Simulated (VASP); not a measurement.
# AlAs (F-43m) in VASP: further runs

Runs on AlAs. Level: PBEsol. Tasks: relaxation of cell and atoms.

Program: VASP 6.6.1. These are calculated values, not measurements. Logs are shortened: lines on timing, memory, paths and dates and some standing lists are left out, and cuts for length are marked.

### 1 The structure

The structure is cubic, space group F-43m (No. 216). The conventional cell has a = 5.682 Å, b = 5.682 Å, c = 5.682 Å, α = 90.00°, β = 90.00°, γ = 90.00°. Al (site symmetry -43m) is surrounded by 4 As at 2.46 Å. As (site symmetry -43m) has 4 Al at 2.46 Å as nearest neighbours.

The cell was built by a generator and needn't be a form met in nature.

### 2 Relaxation of cell and atoms, PBEsol

File INCAR:

```
PREC = Accurate
ENCUT = 600
EDIFF = 1E-7
ISMEAR = 0
SIGMA = 0.03
LREAL = F
LASPH = T
NELM = 80
ALGO = Normal
ISIF = 3
LWAVE = F
LCHARG = F
GGA = PS
IBRION = 2
NSW = 90
EDIFFG = -0.005
KPAR = 2
```

File KPOINTS:

```
Automatic mesh
0
Gamma
  10 10 10
```

File POSCAR:

```
AlAs                                    
1.0
   -0.0000000000      2.8408956351      2.8408956351
    2.8408956351     -0.0000000000      2.8408956351
    2.8408956351      2.8408956351      0.0000000000
  Al              As            
     1     1
Direct
     0.0000000000000000    0.0000000000000000    0.0000000000000000
     0.2500000000000000    0.2500000000000000    0.2500000000000000
```

Potentials or basis: VASP PAW PBE potentials, release 64 (Al, As).

Launch:

```
$ cat potpaw_PBE.64/Al/POTCAR potpaw_PBE.64/As/POTCAR > POTCAR
$ mpirun -np 2 vasp_std > vasp.out
```

OUTCAR:

```text
PREC = Accurate
   ENCUT = 600
   EDIFF = 1E-7
   ISMEAR = 0
   LREAL = F
   LASPH = T
   NELM = 80
   ISIF = 3
   GGA = PS
   IBRION = 2
   NSW = 90
   EDIFFG = -0.005

 ion  position               nearest neighbor table
   1  0.000  0.000  0.000-   2 2.46   2 2.46   2 2.46   2 2.46
   2  0.250  0.250  0.250-   1 2.46   1 2.46   1 2.46   1 2.46

  LATTYP: Found a face centered cubic cell.
 ALAT       =     5.6817912702

  Lattice vectors:

 A1 = (   0.0000000000,   2.8408956351,   2.8408956351)
 A2 = (   2.8408956351,   0.0000000000,   2.8408956351)
 A3 = (   2.8408956351,   2.8408956351,   0.0000000000)

Analysis of symmetry for initial positions (statically):
=====================================================================
 Subroutine PRICEL returns:
 Original cell was already a primitive cell.

 Routine SETGRP: Setting up the symmetry group for a
 face centered cubic supercell.

 Subroutine GETGRP returns: Found 24 space group operations
 (whereof 24 operations were pure point group operations)
 out of a pool of 48 trial point group operations.

The static configuration has the point symmetry T_d .

Analysis of symmetry for dynamics (positions and initial velocities):
=====================================================================
 Subroutine PRICEL returns:
 Original cell was already a primitive cell.

 Routine SETGRP: Setting up the symmetry group for a
 face centered cubic supercell.

 Subroutine GETGRP returns: Found 24 space group operations
 (whereof 24 operations were pure point group operations)
 out of a pool of 48 trial point group operations.

The dynamic configuration has the point symmetry T_d .

 Subroutine INISYM returns: Found 24 space group operations
 (whereof 24 operations are pure point group operations),
 and found     1 'primitive' translations

----------------------------------------------------------------------------------------

                                     Primitive cell

  volume of cell :      45.8560

  direct lattice vectors                    reciprocal lattice vectors
     0.000000000  2.840895635  2.840895635    -0.176000834  0.176000834  0.176000834
     2.840895635  0.000000000  2.840895635     0.176000834 -0.176000834  0.176000834
     2.840895635  2.840895635  0.000000000     0.176000834  0.176000834 -0.176000834

  length of vectors
     4.017633136  4.017633136  4.017633136     0.304842386  0.304842386  0.304842386

  position of ions in fractional coordinates (direct lattice)
     0.000000000  0.000000000  0.000000000
     0.250000000  0.250000000  0.250000000

  ion indices of the primitive-cell ions
   primitive index   ion index
                 1           1
                 2           2

----------------------------------------------------------------------------------------

 KPOINTS: Automatic mesh

Automatic generation of k-mesh.
 Grid dimensions read from file:
 generate k-points for:   10   10   10

 Generating k-lattice:

  Cartesian coordinates                     Fractional coordinates (reciprocal lattice)
    -0.017600083  0.017600083  0.017600083     0.100000000  0.000000000  0.000000000
     0.017600083 -0.017600083  0.017600083     0.000000000  0.100000000  0.000000000
     0.017600083  0.017600083 -0.017600083     0.000000000  0.000000000  0.100000000

  Length of vectors
     0.030484239  0.030484239  0.030484239

  Shift w.r.t. Gamma in fractional coordinates (k-lattice)
     0.000000000  0.000000000  0.000000000

 Subroutine IBZKPT returns following result:
 ===========================================

 Found     47 irreducible k-points:

 Following reciprocal coordinates:
            Coordinates               Weight
  0.000000  0.000000  0.000000      1.000000
  0.100000  0.000000  0.000000      8.000000
  0.200000  0.000000  0.000000      8.000000
  0.300000  0.000000  0.000000      8.000000
  0.400000  0.000000  0.000000      8.000000
  0.500000  0.000000  0.000000      4.000000
[... 16 lines left out ...]
  0.300000  0.300000  0.000000      6.000000
  0.400000  0.300000  0.000000     24.000000
 [... further k-points ...]
   k-points           NKPTS =     47   k-points in BZ     NKDIM =     47   number of bands    NBANDS=      8
   number of dos      NEDOS =    301   number of ions     NIONS =      2
   total plane-waves  NPLWV =  32768
   dimension x,y,z NGX =    32 NGY =   32 NGZ =   32
   dimension x,y,z NGXF=    64 NGYF=   64 NGZF=   64
   ions per type =               1   1
   NGX,Y,Z   is equivalent  to a cutoff of  13.24, 13.24, 13.24 a.u.
   NGXF,Y,Z  is equivalent  to a cutoff of  26.48, 26.48, 26.48 a.u.
 SYSTEM =  unknown system
   PREC   = accura    normal or accurate (medium, high low for compatibility)
   ISTART =      0    job   : 0-new  1-cont  2-samecut
   ICHARG =      2    charge: 1-file 2-atom 10-const
   ISPIN  =      1    spin polarized calculation?
   LNONCOLLINEAR =      F non collinear calculations
   LSORBIT =      F    spin-orbit coupling
   LASPH  =      T    aspherical Exc in radial PAW
   ENCUT  =  600.0 eV  44.10 Ry    6.64 a.u.   8.02  8.02  8.02*2*pi/ulx,y,z
   NELM   =     80;   NELMIN=  2; NELMDL= -5     # of ELM steps
   EDIFF  = 0.1E-06   stopping-criterion for ELM
   LREAL  =      F    real-space projection
   EDIFFG = -.5E-02   stopping-criterion for IOM
   NSW    =     90    number of steps for IOM
   IBRION =      2    ionic relax: 0-MD 1-quasi-New 2-CG
   NFREE  =      1    steps in history (QN), initial steepest desc. (CG)
   ISIF   =      3    stress and relaxation
   ISYM   =      2    0-nonsym 1-usesym 2-fastsym
   POTIM  = 0.5000    time-step for ionic-motion
   TEBEG  =    0.0;   TEEND  =   0.0 temperature during run
   PSTRESS=    0.0 pullay stress
   NELECT =       8.0000    total number of electrons
   NUPDOWN=      -1.0000    fix difference up-down
   EMIN   =  10.00;   EMAX   =-10.00  energy-range for DOS
   EFERMI =   0.00;   METHOD = LEGACY
   ISMEAR =     0;   SIGMA  =   0.03  broadening in eV -4-tet -1-fermi 0-gaus
   EFERMI_NEDOS =   21; number of points for ismear=-14 and -15
   IALGO  =     38    algorithm
   IMIX   =      4    mixing-type and parameters
     AMIX     =   0.40;   BMIX     =  1.00
     AMIX_MAG =   1.60;   BMIX_MAG =  1.00
  volume/ion in A,a.u.               =      22.93       154.73
  Fermi-wavevector in a.u.,A,eV,Ry     =   0.914758  1.728642 11.385113  0.836782
  Thomas-Fermi vector in A             =   2.039422
   LORBIT       =      0    0 simple, 1 ext, 2 COOP (PROOUT), +10 PAW based schemes
   GGA     = PS    functional components
   LHFCALC =     F    Hartree Fock is set to
   AEXX    =    0.0000 exact exchange contribution
   IVDW    =     0    specifies the selected vdW correction
   LEPSILON=     F    determine dielectric tensor
   LRPA    =     F    only Hartree local field effects (RPA)
 conjugate gradient relaxation of ions
 non-spin polarized calculation
 Gauss-broadening in eV      SIGMA  =   0.03
  energy-cutoff  :      600.00
  volume of cell :       45.86
 maximum number of plane-waves:      1544
   NGX = 17   NGY = 17   NGZ = 17

 number of electron       8.0000001 magnetization

 Free energy of the ion-electron system (eV)
  ---------------------------------------------------
  ext. energy  EPLUGINS =         0.00000000
  ---------------------------------------------------
  free energy    TOTEN  =       -10.06646495 eV

  energy without entropy =      -10.06646495  energy(sigma->0) =      -10.06646495

 E-fermi :   3.8673     XC(G=0):  -9.1533

 val. band max:        3.7072481857   @ k =   0.0000   0.0000   0.0000
 cond. band min:       5.0461109937   @ k =   0.5000   0.5000   0.0000
 fundamental gap:      1.3388628081
 Fermi energy:         3.8673188366

 k-point     1 :       0.0000    0.0000    0.0000
  band No.  band energies     occupation
      1      -8.1178      2.00000
      2       3.7072      2.00000
      3       3.7072      2.00000
      4       3.7072      2.00000
      5       5.6009      0.00000
      6       7.9522      0.00000
      7       7.9522      0.00000
      8       7.9522      0.00000

 k-point     2 :       0.1000    0.0000    0.0000
  band No.  band energies     occupation
      1      -8.0204      2.00000
      2       2.6577      2.00000
      3       3.6005      2.00000
      4       3.6005      2.00000
      5       6.2636      0.00000
      6       8.1365      0.00000
      7       8.1423      0.00000
      8       8.1423      0.00000

 k-point     3 :       0.2000    0.0000    0.0000
  band No.  band energies     occupation
      1      -7.7414      2.00000
      2       1.0715      2.00000
      3       3.3600      2.00000
      4       3.3600      2.00000
      5       6.3625      0.00000
      6       8.4858      0.00000
      7       8.4858      0.00000
      8       9.2696      0.00000

 k-point     4 :       0.3000    0.0000    0.0000
  band No.  band energies     occupation
      1      -7.3303      2.00000
      2      -0.3702      2.00000
      3       3.1161      2.00000
      4       3.1161      2.00000
      5       6.0663      0.00000
      6       8.5563      0.00000
      7       8.5563      0.00000
      8      10.7095      0.00000

 k-point     5 :       0.4000    0.0000    0.0000
  band No.  band energies     occupation
      1      -6.9106      2.00000
      2      -1.4335      2.00000
      3       2.9481      2.00000
      4       2.9481      2.00000
      5       5.8312      0.00000
      6       8.4103      0.00000
      7       8.4103      0.00000
      8      11.2751      0.00000
[... 177 lines left out ...]
 k-point    22 :      -0.2000    0.2000    0.0000
  band No.  band energies     occupation
      1      -7.1884      2.00000
      2      -0.1817      2.00000
      3       1.5247      2.00000
      4       3.1757      2.00000
      5       7.3173      0.00000
      6       8.7025      0.00000
      7       8.9547      0.00000
      8       9.5446      0.00000

 k-point    23 :       0.3000    0.3000    0.0000
  band No.  band energies     occupation
      1      -7.0535      2.00000
      2      -0.1716      2.00000
      3       2.0862      2.00000
      4       2.0862      2.00000
      5       5.8368      0.00000
      6       6.9166      0.00000
      7      11.2536      0.00000
      8      11.2536      0.00000

 k-point    24 :       0.4000    0.3000    0.0000
  band No.  band energies     occupation
      1      -6.7144      2.00000
      2      -0.8234      2.00000
      3       1.5900      2.00000
      4       1.9096      2.00000
      5       5.7972      0.00000
      6       6.8854      0.00000
      7      11.1636      0.00000
      8      11.6198      0.00000

 [... further k-points ...]

------------------------ aborting loop because EDIFF is reached ----------------------------------------

  FORCE on cell =-STRESS in cart. coord.  units (eV):
  Direction    XX          YY          ZZ          XY          YZ          ZX
  --------------------------------------------------------------------------------------
  -------------------------------------------------------------------------------------
  Total        0.0004153      0.0004153      0.0004153      0.0000000      0.0000000     -0.0000000
  in kB        0.0145090      0.0145090      0.0145090      0.0000000      0.0000000     -0.0000000
  external PRESSURE =       0.0145090 kB  Pullay stress =       0.0000000 kB

 VOLUME and BASIS-vectors are now :
 -----------------------------------------------------------------------------
  energy-cutoff  :      600.00
  volume of cell :       45.86
      direct lattice vectors                 reciprocal lattice vectors
     0.000000000  2.840895635  2.840895635    -0.176000834  0.176000834  0.176000834
     2.840895635  0.000000000  2.840895635     0.176000834 -0.176000834  0.176000834
     2.840895635  2.840895635  0.000000000     0.176000834  0.176000834 -0.176000834

 POSITION                                       TOTAL-FORCE (eV/Angst)
 -----------------------------------------------------------------------------------
      0.00000      0.00000      0.00000        -0.000000     -0.000000     -0.000000
      1.42045      1.42045      1.42045         0.000000      0.000000      0.000000
 -----------------------------------------------------------------------------------
    total drift:                                0.000000      0.000000      0.000000

  FREE ENERGIE OF THE ION-ELECTRON SYSTEM (eV)
  ---------------------------------------------------
  free  energy   TOTEN  =       -10.0664649515 eV

  energy  without entropy=      -10.0664649515  energy(sigma->0) =      -10.06646495

 reached required accuracy - stopping structural energy minimisation
```

Run time: 11 s. Hardware: 2 MPI ranks of Intel Xeon Platinum 8488C (Sapphire Rapids), shared host; peak memory 0.18 GiB.

Results:

- Free energy: -10.0665 eV
- Pressure after relaxing: 0.0 GPa
- Band gap on the k mesh: 1.34 eV, indirect (least direct gap 1.89 eV)

Final structure:
```xyz
2
Lattice="0.0000 2.8409 2.8409 2.8409 0.0000 2.8409 2.8409 2.8409 0.0000" Properties=species:S:1:pos:R:3 pbc="T T T"
Al    0.0000    0.0000    0.0000
As    1.4204    1.4204    1.4204
```

Caveat: the relaxation stopped at its first step, so nothing moved; the PAW data sets were made with another functional, which shifts forces and pressure a little. A hybrid or GW would open this gap; PBEsol tends to underestimate it.

### 3 Relaxation of cell and atoms, PBEsol

This run uses another cell than the first one, of 22.67 Å³/atom, 0.989 times its volume.

File INCAR:

```
PREC = Accurate
ENCUT = 600
EDIFF = 1E-6
ISMEAR = 0
SIGMA = 0.03
LREAL = False
LASPH = True
NELM = 80
ALGO = Normal
ISIF = 3
LWAVE = False
LCHARG = False
GGA = PS
IBRION = 2
NSW = 90
EDIFFG = -0.01
```

KPOINTS is that of step 2.

File POSCAR:

```
AlAs
1.0
    0.0000000000      2.8304000000      2.8304000000
    2.8304000000      0.0000000000      2.8304000000
    2.8304000000      2.8304000000      0.0000000000
Al As
1 1
Direct
    0.0000000000      0.0000000000      0.0000000000
    0.2500000000      0.2500000000      0.2500000000
```

Potentials or basis: VASP PAW PBE potentials, release 64 (Al, As).

Launch:

```
$ cat potpaw_PBE.64/Al/POTCAR potpaw_PBE.64/As/POTCAR > POTCAR
$ mpirun -np 1 vasp_std > vasp.out
```

Wall time 27 s (1 thread of Intel Xeon Platinum 8259CL at 2.50GHz (Skylake/Cascade Lake), shared host); peak memory 0.2 GiB.

It converged, with:

| Item | Value |
| --- | --- |
| Free energy | -10.0665 eV |
| Relaxed volume | 22.93 Å³/atom |
| Relaxed cell | a = 4.018 Å, b = 4.018 Å, c = 4.018 Å, α = 60.00°, β = 60.00°, γ = 60.00° |
| Space group after relaxing (to 0.05 Å) | F-43m (No. 216) |
| Energy gained by relaxing | 0.6 meV/atom |
| Ionic steps | 3 |
| Pressure after relaxing | 0.0 GPa |
| Band gap on the k mesh | 1.34 eV, indirect (least direct gap 1.89 eV) |

Step by step:
| step | energy change (eV) | largest force (eV/Å) | pressure (GPa) | volume (Å³) |
| --- | --- | --- | --- | --- |
| 1 | 0.0000 | 0.0000 | 0.82 | 45.35 |
| 2 | -0.0010 | 0.0000 | -0.41 | 46.12 |
| 3 | -0.0013 | 0.0000 | 0.00 | 45.86 |

Final structure:
```
Al As
1.0
     0.00000    2.84090    2.84090
     2.84090    0.00000    2.84090
     2.84090    2.84090    0.00000
Al As
1 1
Direct
  0.00000 0.00000 0.00000
  0.25000 0.25000 0.25000
```

Levels at points of the mesh, in eV from the valence-band top:
```
           k point  band 1  band 2  band 3  band 4  band 5  band 6  band 7  band 8
(0.00, 0.00, 0.00)  -11.83    0.00    0.00    0.00    1.89    4.24    4.24    4.24
(0.50, 0.00, 0.00)  -10.42   -5.55   -0.82   -0.82    2.04    4.62    4.62    7.56
(0.50, 0.50, 0.00)   -9.88   -5.40   -2.16   -2.16    1.34    2.22   10.20   10.20
```

Caveat: the PAW data sets were made with another functional, which shifts forces and pressure a little.

### 4 Relaxation of cell and atoms, PBEsol

Edit INCAR of step 3 so:

```diff
@@ -2,3 +2,3 @@
 ENCUT = 600
-EDIFF = 1E-6
+EDIFF = 1E-7
 ISMEAR = 0
@@ -15,2 +15,2 @@
 NSW = 90
-EDIFFG = -0.01
+EDIFFG = -0.005
```

KPOINTS is that of step 3.

File POSCAR:

```
AlAs                                    
1.0
   -0.0000000000      2.8408956351      2.8408956351
    2.8408956351      0.0000000000      2.8408956351
    2.8408956351      2.8408956351      0.0000000000
  Al              As            
     1     1
Direct
     0.0000000000000000    0.0000000000000000    0.0000000000000000
     0.2500000000000000    0.2500000000000000    0.2500000000000000
```

Launch:

```
$ cat potpaw_PBE.64/Al/POTCAR potpaw_PBE.64/As/POTCAR > POTCAR
$ mpirun -np 1 vasp_std > vasp.out
```

Wall time 22 s (1 thread of Intel Xeon Platinum 8259CL at 2.50GHz (Skylake/Cascade Lake), shared host); peak memory 0.18 GiB.

Results (log left out):

```yaml
Free_energy: -10.0665 eV
Pressure_after_relaxing: 0.0 GPa
Band_gap_on_the_k_mesh: 1.34 eV, indirect (least direct gap 1.89 eV)
```

Final structure:
```cif
data_structure
_symmetry_space_group_name_H-M 'P 1'
_symmetry_Int_Tables_number 1
_cell_length_a 4.0176
_cell_length_b 4.0176
_cell_length_c 4.0176
_cell_angle_alpha 60.000
_cell_angle_beta 60.000
_cell_angle_gamma 60.000
_cell_volume 45.86
loop_
_atom_site_label
_atom_site_type_symbol
_atom_site_fract_x
_atom_site_fract_y
_atom_site_fract_z
_atom_site_occupancy
Al1 Al 0.00000 0.00000 0.00000 1
As1 As 0.25000 0.25000 0.25000 1
```

Levels at points of the mesh, in eV from the valence-band top:
```
           k point  band 2  band 3  band 4  band 5  band 6  band 7
(0.00, 0.00, 0.00)    0.00    0.00    0.00    1.89    4.25    4.25
(0.50, 0.00, 0.00)   -5.55   -0.82   -0.82    2.04    4.62    4.62
(0.50, 0.50, 0.00)   -5.40   -2.16   -2.16    1.34    2.22   10.20
```

Caveat: the relaxation stopped at its first step, so nothing moved; the PAW data sets were made with another functional, which shifts forces and pressure a little. A k mesh can miss the band edges.
